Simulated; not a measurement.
Relaxing RhCl₃

Level of theory: DFT PBE, scalar-relativistic, plane waves, PAW. Cutoff 420 eV, Γ-centred k mesh, Gaussian smearing, collinear spin, first started from parallel moments.

RhCl₃ was placed on the ReO3 structure type (Pm-3m, No. 221), with Rh in place of Re, Cl in place of O, at a guessed volume.

```xyz
4
Lattice="4.6129 0.0000 0.0000 0.0000 4.6129 0.0000 0.0000 0.0000 4.6129" Properties=species:S:1:pos:R:3 pbc="T T T"
Rh    0.0000    0.0000    0.0000
Cl    2.3065    0.0000    0.0000
Cl    0.0000    2.3065    0.0000
Cl    0.0000    0.0000    2.3065
```

Steps on the 4×4×4 mesh (4 atoms). 4 of 4 steps are shown, and the free energy counts from the last. Trial steps that were taken back and renewals of the plane-wave basis can be among the rows.

```
step  ΔF (meV/atom) V (Å³/atom) P (GPa)
   1           54.8        24.54     7.22
   2            2.7        26.62     1.31
   3            0.3        27.12     0.24
   4            0.0        27.12     0.25
```

A final relaxation ran on a 10×10×10 mesh. The relaxed crystal, Pm-3m (No. 221):

```
Rh Cl
1.0
     4.78979    0.00000    0.00000
     0.00000    4.78979    0.00000
     0.00000    0.00000    4.78979
Rh Cl
1 3
Cartesian
  0.0000 0.0000 0.0000
  2.3949 0.0000 0.0000
  0.0000 2.3949 0.0000
  0.0000 0.0000 2.3949
```

- Volume per atom: 27.47 Å³
- Density: 3.16 g/cm³
- Energy over the elements: -0.24 eV/atom
- Gap on the 10×10×10 mesh: 0 eV (a metal)
- Net moment per atom: 0.36 μB
- Largest site moment: 0.87 μB

Formation energies are uncorrected and refer to the elements' standard structures at the same level (Cl₂ as a molecule).

The final run used a 10×10×10 mesh on its 4-atom cell and 0.10 eV smearing. For metals, differences of a few meV/atom aren't resolved.

A structure relaxed within its symmetry needn't be a true minimum.

Cost: 3 runs of about 1.8 core-minutes in all, on Arm Neoverse V1 (shared hosts).